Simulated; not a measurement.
Computed with DFT PBE, scalar-relativistic, plane waves, PAW. Cutoff 420 eV, Γ-centred 6×6×4 mesh (8-atom cell), Gaussian smearing of 0.02 eV, no spin polarisation.

Formation energies are uncorrected and count from the elements' standard states at the same level.

Question: Propose a candidate for a tetragonal semiconductor that holds Cd and 2 more elements, with a gap near 1.9 eV, a formation energy near −1.10 eV/atom and a density near 3.77 g/cm³, in a cell of 8 atoms. Its symmetry should be P-4m2 (No. 115).

Answer: Mg3CdSe4, space group P-4m2 (No. 115). Mg on a site of symmetry 2mm has 4 Se at 2.59–2.60 Å; Mg on a site of symmetry -4m2 is surrounded by 4 Se at 2.60 Å; around Cd lie 4 Se at 2.67 Å; Se on its first site is surrounded by 4 Mg at 2.60 Å; 1 more site not described.

```yaml
crystal:
  lattice:
    - [4.28027, 0.00000, 0.00000]
    - [0.00000, 4.28027, 0.00000]
    - [0.00000, 0.00000, 12.04475]
  atoms:
    - { symbol: Mg, position: [0.00000, 0.00000, 0.74560] }
    - { symbol: Mg, position: [0.50000, 0.50000, 0.50000] }
    - { symbol: Mg, position: [0.00000, 0.00000, 0.25440] }
    - { symbol: Cd, position: [0.50000, 0.50000, 0.00000] }
    - { symbol: Se, position: [0.00000, 0.50000, 0.37718] }
    - { symbol: Se, position: [0.50000, 0.00000, 0.13273] }
    - { symbol: Se, position: [0.00000, 0.50000, 0.86727] }
    - { symbol: Se, position: [0.50000, 0.00000, 0.62282] }
```

The volume per atom is 27.58 Å³ and the density is 3.77 g/cm³. The formation energy is −1.098 eV/atom and the gap on the 6×6×4 mesh of the 8-atom cell is 1.87 eV.

The structure comes from a generated guess, relaxed at this level; another structure or a mixture of phases may lie lower. The answer needn't be unique; the calculation gave this one.

Kohn–Sham gaps at this level usually fall short of measured ones. The reference form of Se is held partly by dispersion forces, which this level lacks. Symmetry constrained the relaxation, so the result can be a saddle point.

Of two of the runs behind this (PBE cell relaxation; inputs of 8 atoms), the shorter needed 12 s of wall time and the longer 94 s, on one thread of Intel Xeon Platinum 8559C (Emerald Rapids). Launch command: `dft run input.yaml --threads 1 --pin off --max-ram 2560MiB --backend cpu --events-out ev --progress --plain --runs-dir out`. The hosts were shared with other jobs. The program was a development build.
